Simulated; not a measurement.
**MgPtS3: competing structures**

These are results of an electronic-structure code, DFT PBE, scalar-relativistic, plane waves, PAW, not measurements. Settings: cutoff 420 eV, Γ-centred meshes spaced at most about 0.3 Å⁻¹ (2π included), Gaussian smearing. No spin polarisation.

Energies over the elements count from the elements' standard structures at the same level, with no fitted energy shifts.

Temperature and zero-point effects are left out. The comparison covers the computed candidates alone. Weakly bound directions are ill-defined at this level, which has no dispersion term (Cm), and this can change margins and order among such cells. These runs have no spin–orbit coupling, which can matter for Pt. Kohn–Sham gaps at this level usually fall short of measured ones. The reference form of S is held partly by dispersion forces, which this level lacks.

Invented guesses were relaxed alike, and ends that match in structure were merged. ΔE counts from the first row. Coordination counts S atoms around Mg and Pt (those within 1.25 times the shortest such distance or 1.15 times the sum of covalent radii; a plus sign parts nearer from farther groups).

```json
{"#": "1", "reached from": "Mg/Pt ordered on a cell of Cr2S3", "type and space group": "R-3 (No. 148)", "atoms": "10", "Å³/atom": "20.7", "coordination": "Mg 6, Pt 6", "ΔE (meV/atom)": "0", "gap on mesh (eV)": "1.65"}
{"#": "2", "reached from": "Mg/Pt ordered on a cell of In2S3", "type and space group": "ilmenite, R-3 (No. 148)", "atoms": "10", "Å³/atom": "19.1", "coordination": "Mg 6, Pt 6", "ΔE (meV/atom)": "62", "gap on mesh (eV)": "1.21"}
{"#": "3", "reached from": "Mg/Pt ordered on a cell of In2Se3", "type and space group": "Cm (No. 8)", "atoms": "5", "Å³/atom": "21.2", "coordination": "Mg 3+1, Pt 6", "ΔE (meV/atom)": "125", "gap on mesh (eV)": "0.41"}
```

The lowest: Space group R-3 (No. 148), trigonal, a = 6.232 Å, c = 18.447 Å. Around Mg on its first site lie 6 S at 2.63 Å and 2 Pt at 3.19 Å; around Mg on its second site lie 6 S at 2.55 Å; Pt is surrounded by 6 S at 2.41–2.42 Å and 1 Mg at 3.19 Å; S is surrounded by 2 Pt at 2.41–2.42 Å and 2 Mg at 2.55–2.63 Å. Its energy over the elements is −0.732 eV/atom. It lies below the elements, which doesn't yet make it stable against other compounds or structures. An observed structure of this formula, if there is one, may be missing.

Space group R-3:H (No. 148). a = 6.232 Å, b = 6.232 Å, c = 18.447 Å, α = 90.00°, β = 90.00°, γ = 120.00°
```
atom  site  symmetry       x       y       z
  Mg    3b       -3.  0.3333  0.6667  0.1667
  Mg    3a       -3.  0.0000  0.0000  0.0000
  Pt    6c        3.  0.6667  0.3333  0.0063
   S   18f         1  0.6403  0.6568  0.0709
```

The second: Space group R-3 (No. 148), trigonal, a = 6.283 Å, c = 16.741 Å. Mg is surrounded by 3 S at 2.52 Å and 3 S at 2.71 Å; Pt is surrounded by 6 S at 2.40–2.41 Å; S is surrounded by 2 Pt at 2.40–2.41 Å, 1 Mg at 2.52 Å and 1 Mg at 2.71 Å. Counting S atoms around Mg and Pt, the first and the second both have Mg 6, Pt 6. Cells relaxed within their symmetry can be saddle points.

```
CELL_PARAMETERS angstrom
3.14151 1.81375 5.58026
-3.14151 1.81375 5.58026
0.00000 -3.62750 5.58026
ATOMIC_POSITIONS crystal
Mg 0.86232 0.86232 0.86232
Mg 0.13768 0.13768 0.13768
Pt 0.65866 0.65866 0.65866
Pt 0.34133 0.34133 0.34133
S 0.05977 0.72072 0.45916
S 0.45916 0.05977 0.72072
S 0.72072 0.45916 0.05977
S 0.94023 0.27927 0.54084
S 0.27927 0.54084 0.94023
S 0.54084 0.94023 0.27927
```

Some types were kept out of the candidates beforehand, so the set may lack a known form.
